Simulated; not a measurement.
# Equation of state of hafnium, diamond

Computed with DFT, RPBE, plane waves (420 eV) with PAW, scalar-relativistic. (PAW data from PBE, frozen cores regenerated.)

The cell is scaled uniformly from the relaxed one, with fractional coordinates and shape fixed. Energies are extrapolated to zero smearing, pressures are those at the given smearing. Magnetic state: spin not included.

```json
{"V (Å³/atom)": "32.399", "E − E₀ (meV/atom)": "50.5", "P (GPa)": "4.07"}
{"V (Å³/atom)": "33.872", "E − E₀ (meV/atom)": "21.7", "P (GPa)": "2.58"}
{"V (Å³/atom)": "35.345", "E − E₀ (meV/atom)": "5.1", "P (GPa)": "1.24"}
{"V (Å³/atom)": "36.817", "E − E₀ (meV/atom)": "0.0", "P (GPa)": "0.01"}
{"V (Å³/atom)": "38.290", "E − E₀ (meV/atom)": "5.7", "P (GPa)": "-1.10"}
{"V (Å³/atom)": "39.763", "E − E₀ (meV/atom)": "21.4", "P (GPa)": "-2.08"}
{"V (Å³/atom)": "41.235", "E − E₀ (meV/atom)": "45.9", "P (GPa)": "-2.93"}
```

Problem. Fit a third-order Birch-Murnaghan equation.

Solution. V₀ = 36.76 Å³/atom, B₀ = 29 GPa, B₀′ = 1.0.

Time and hardware: 7 timed runs behind this (RPBE equation of state; inputs of 2 atoms) took 1.4 to 1.8 s of wall time each (median 1.5 s), on 2 threads (processor not recorded). The program was a development build.
